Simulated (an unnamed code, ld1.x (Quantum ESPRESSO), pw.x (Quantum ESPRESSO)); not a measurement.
Equation-of-state test of one TM potential (Sb (Z = 51))

ld1.x (Quantum ESPRESSO) 7.5 input, shortened:

```
&input
   title='Sb', zed=51., rel=1, dft='PBE', iswitch=3,
   config='[Kr] 4d10 5s2 5p3'
 /
 &inputp
   pseudotype=2, tm=.true., lloc=1,
   nlcc=.true., rcore=1.80
 /
2
5S  1  0   2.00   0.00  1.85  1.85  0.0
5P  2  1   3.00   0.00  2.05  2.05  0.0
 &test
   configts(1)='5s2 5p3'
 /
```

Atomic tests: cutoffs needed: 25 Ry and 35 Ry (the cutoffs (Ry, on a coarse ladder) from which the occupation-weighted sum of valence levels, in a spherical-Bessel basis at the reference potential, stays within 10 and 1 mRy of its value at 400 Ry); ghost test: no extra level below or beside the all-electron valence levels (s, p, d, f tested) (spherical-Bessel basis up to 400 Ry, 20 bohr box); largest excitation error: -431 meV (all-electron minus pseudo) for 5s1 5p0, out of 7 test configurations.

Crystal test: bcc Sb in pw.x 7.5, no spin, 12³ k-points, Fermi–Dirac smearing 0.01 Ry, cutoffs 50/200 Ry. The reference is all-electron LAPW (unnamed code) with the same functional, mesh and smearing; V0 and B0 come from Birch–Murnaghan fits to the pressures at five volumes. Errors are pseudo minus all-electron; Δ is the rms difference of the E(V) curves that follow from these fits, minima aligned, over ±6 % about the mean V0. Mesh and smearing are coarse, so the numbers serve the comparison and aren't converged zero-temperature values; the lattice is a test structure that the element need not adopt.

```
V (Å³/atom)  P all-electron (GPa)  P pseudo (GPa)
     25.918                  3.42           -6.34
     26.600                  1.55           -7.32
     27.282                 -0.06           -8.16
     27.964                 -1.47           -8.87
     28.646                 -2.70           -9.47
```

All-electron: a0 = 3.792 Å (V0 = 27.25 Å³/atom), B0 = 60.7 GPa.

Pseudopotential: mean pressure error (GPa): -8.18. The pressure does not cross zero within the volumes sampled, so no fit is given. This is a poor potential for the solid.

Question: At the middle volume, how do free energy and pressure move when the wave cutoff is lowered (ecutrho kept at four times it)?

Answer:

```csv
cutoff (Ry),shift of F (meV/atom),shift of P (GPa)
22,+141.0,-1.80
30,+20.2,-0.53
40,+5.8,+0.13
```

The run at the middle volume (72 k-points, 6 iterations) took about 5.6 s on one core of a shared host (Neoverse-V2, 32 threads, 247 GiB, load 16).
